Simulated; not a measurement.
Method: DFT PBE, scalar-relativistic, plane waves, PAW. All cells share a 420 eV cutoff and Γ-centred k meshes spaced about 0.3 Å⁻¹ or finer (0.25 for metals, 2π included). No spin polarisation.

Relaxed structures of Ga2PdS2, with energies over the first row. Coordination counts S atoms around Ga and Pd (those within 1.25 times the shortest such distance or 1.15 times the sum of covalent radii, 1.27 where that leaves under three; the shortest distance is added where it exceeds 1.18 times the sum of covalent radii).

```json
{"#": "1", "form": "R-3m", "sites": "Ga 6c; Pd 3a; S 6c", "V (Å³/atom)": "20.8", "coordination": "Ga 3, Pd 6 from 3.6 Å", "ΔE (meV/atom)": "0"}
{"#": "2", "form": "I4/mmm", "sites": "Ga 4e; Pd 2a; S 4e", "V (Å³/atom)": "19.8", "coordination": "Ga 4, Pd 2", "ΔE (meV/atom)": "130"}
```

A further structure, relaxed alike:

Space group P-3m1 (No. 164). a = 3.510 Å, b = 3.510 Å, c = 9.880 Å, α = 90.00°, β = 90.00°, γ = 120.00°
```tsv
atom	site	symmetry	x	y	z
Ga	2d	3m.	0.3333	0.6667	0.8241
Pd	1a	-3m.	0.0000	0.0000	0.0000
S	2c	3m.	0.0000	0.0000	0.7005
```

Task: Where does it fall in the ranking, and at what energy?

Result: It is the lowest, 48 meV/atom below row 1, with space group P-3m1 (No. 164) and 21.1 Å³/atom. Counting S atoms around Ga and Pd, this cell has Ga 3, Pd 2 from 3.0 Å and row 1 has Ga 3, Pd 6 from 3.6 Å. Ga is surrounded by 3 S at 2.37 Å and 3 Pd at 2.67 Å; Pd is surrounded by 6 Ga at 2.67 Å, 2 S at 2.96 Å and 6 Pd at 3.51 Å; S has 3 Ga at 2.37 Å and 1 Pd at 2.96 Å.

No dispersion correction is applied, so the spacing and binding between layers, chains or molecules are poorly described (P-3m1, R-3m, I4/mmm), and this can change margins and order among such cells. Trial moments fell under 0.15 μB along the way in P-3m1, R-3m and I4/mmm; another start might hold them. The further cell has imaginary phonons (to 52i cm⁻¹), so it is a saddle point at this level. Other cells relaxed within their symmetry can be saddle points. Some types were kept out of the candidates beforehand, so the set may lack a known form.

Wall time of the runs, where recorded: PBE single point (6 runs, 5 atoms), 6.4 to 19 s each on one thread; PBE cell relaxation (3 runs, 5 atoms), 40 s to 3.2 min each on one thread; PBE phonon run, 2.6 min on 3 threads. They ran on Intel Xeon 6975P-C (Granite Rapids). Launch command of the longest: `dft run input.yaml --threads 1 --pin off --max-ram 2560MiB --backend cpu --events-out ev --progress --plain --runs-dir out`. The times give a sense of scale, and aren't a controlled comparison. The hosts were shared with other jobs. The program was a development build.
